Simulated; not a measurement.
# A Ti vacancy in cubic perovskite BaTiO3, 39 atoms, charge −4

Theory: DFT, PBEsol, PAW, plane waves.

Command:

```sh
dft run in.yaml --threads 7 --pin off --max-ram 13300MiB --runs-dir r --events-out ev --progress --plain
```

The input less its lattice and atoms (starting moments on atoms near the defect: 2 μB in all):

```yaml
crystal:
  symmetry: { detect: false }
kpoints:
  mp_grid: { grid: [1, 1, 1], shift: [0.25, 0.25, 0.25] }
hamiltonian:
  xc: pbesol
total_charge: -4
magnetization:
  spin_polarized: true
scf:
  occupations: { method: fermi_dirac, width: 0.01 }
relax:
  f_tol: 0.03
  max_steps: 80
  escape_saddle: false
  adjacent_minimum: "off"
output:
  forces: true
  eigenvalues: true
  populations: true
  charged_corrections: { epsilon: 300 }
```

Start:

```
Ba Ti O
1.0
     7.94042    0.00000    0.00000
     0.00000    7.94042    0.00000
     0.00000    0.00000    7.94042
Ba Ti O
8 7 24
Cartesian
  7.9166 0.0104 7.9401
  7.9353 7.9191 3.9389
  7.9236 3.9837 0.0162
  0.0120 3.9804 3.9883
  3.9616 0.0201 0.0171
  3.9624 7.9367 3.9773
  3.9561 3.9540 0.0172
  3.9510 3.9526 3.9785
  1.9898 2.0136 5.9817
  1.9870 5.9414 1.9770
  1.9381 5.9685 5.9565
  5.9349 1.9835 1.9843
  5.9416 1.9629 5.9734
  5.9680 5.9591 1.9837
  5.9380 5.9520 5.9502
  2.0030 1.9933 7.9329
  1.9887 2.0017 3.9777
  1.9642 5.9423 0.0040
  1.9821 5.9394 3.9822
  5.9135 1.9895 7.9227
  5.9712 1.9689 3.9279
  5.9545 5.9508 7.9377
  5.9377 5.9670 3.9803
  0.0055 1.9778 1.9898
  0.0134 2.0004 5.9607
  0.0110 5.9864 1.9971
  0.0236 5.9565 5.9767
  3.9758 1.9791 1.9879
  3.9815 1.9709 5.9757
  3.9725 5.9390 1.9799
  3.9737 5.9435 5.9769
  2.0026 0.0159 1.9724
  1.9596 0.0144 5.9423
  1.9893 3.9852 1.9949
  2.0187 3.9740 5.9676
  5.9274 7.9296 1.9841
  5.9947 7.9295 5.9661
  5.9568 3.9801 2.0000
  5.9621 3.9414 5.9169
```

Steps:

```tsv
step	energy less the first (eV)	largest force component (eV/Å)
start	0.000	3.521
1	-3.228	1.214
2	-3.385	0.447
3	-3.438	0.317
4	-3.498	0.149
5	-3.527	0.051
6	-3.529	0.013
```

A structure on the way, about -3.38 eV from the start:

```
Ba Ti O
1.0
     7.94042    0.00000    0.00000
     0.00000    7.94042    0.00000
     0.00000    0.00000    7.94042
Ba Ti O
8 7 24
Direct
  0.00944 0.01427 0.01162
  0.01264 0.01173 0.48499
  0.00778 0.48728 0.01271
  0.01040 0.48740 0.48680
  0.48530 0.01443 0.01214
  0.48048 0.01221 0.48722
  0.48626 0.48659 0.01138
  0.48297 0.48659 0.48738
  0.24604 0.24932 0.75195
  0.24607 0.74932 0.24791
  0.24145 0.74931 0.75102
  0.75038 0.25157 0.25247
  0.74755 0.24931 0.75021
  0.74690 0.75142 0.24665
  0.74254 0.75069 0.74585
  0.25507 0.25138 0.98412
  0.25536 0.25055 0.51825
  0.25031 0.74988 0.00025
  0.25180 0.74849 0.50800
  0.75021 0.25023 0.99364
  0.75284 0.24769 0.49972
  0.75068 0.74904 0.00135
  0.74845 0.75152 0.50336
  0.98481 0.25035 0.24374
  0.99942 0.25057 0.74944
  0.99778 0.75187 0.25376
  0.00325 0.74908 0.75325
  0.51876 0.25083 0.24365
  0.50725 0.24806 0.74909
  0.50400 0.74847 0.25315
  0.50341 0.75096 0.75175
  0.25110 0.98354 0.25622
  0.25101 0.99752 0.75291
  0.24877 0.51711 0.25547
  0.25485 0.50361 0.75379
  0.74884 0.99556 0.25026
  0.75316 0.99918 0.74978
  0.75123 0.50388 0.25215
  0.75090 0.49810 0.74670
```

End:

```
Ba Ti O
1.0
     7.94042    0.00000    0.00000
     0.00000    7.94042    0.00000
     0.00000    0.00000    7.94042
Ba Ti O
8 7 24
Direct
  0.00953 0.00981 0.01018
  0.01004 0.01024 0.48514
  0.01003 0.48476 0.01065
  0.00896 0.48579 0.48621
  0.48444 0.01025 0.01069
  0.48554 0.00925 0.48615
  0.48552 0.48572 0.00963
  0.48491 0.48516 0.48551
  0.24116 0.24137 0.75066
  0.24109 0.75028 0.24178
  0.23880 0.74417 0.74459
  0.75004 0.24143 0.24173
  0.74395 0.23888 0.74458
  0.74389 0.74421 0.23927
  0.74034 0.74059 0.74087
  0.25408 0.25430 0.98243
  0.25415 0.25450 0.52102
  0.25090 0.75179 0.99891
  0.25086 0.75159 0.50772
  0.75147 0.25114 0.99890
  0.75143 0.25107 0.50772
  0.75354 0.75378 0.00433
  0.75324 0.75351 0.50583
  0.98182 0.25438 0.25469
  0.99830 0.25126 0.75214
  0.99829 0.75163 0.25165
  0.00371 0.75372 0.75406
  0.52041 0.25428 0.25477
  0.50706 0.25092 0.75205
  0.50706 0.75167 0.25140
  0.50521 0.75364 0.75396
  0.25398 0.98205 0.25481
  0.25087 0.99856 0.75205
  0.25430 0.52067 0.25469
  0.25091 0.50733 0.75211
  0.75149 0.99852 0.25163
  0.75359 0.00389 0.75412
  0.75133 0.50728 0.25139
  0.75326 0.50550 0.75397
```

The calculation finished and met its thresholds.

Time: 52 s of wall time on 7 threads of a Neoverse-V2 processor, on a host shared with other runs; peak host memory 1.5 GiB.

Problem. How much energy did the relaxation gain, and which atom moved most?

Solution. 3.53 eV in 6 steps, from a start with small random displacements (the gain also holds any tilting of the ideal host); atom 8 (Ba) moved 0.19 Å, the median atom 0.10 Å (drift of the whole cell removed).

The moment started at 2 μB and ended at 0.0 μB; no other spin state is shown. The program warned that the state may not be the lowest. The one k point has no symmetry partners, which can distort the end along one axis.
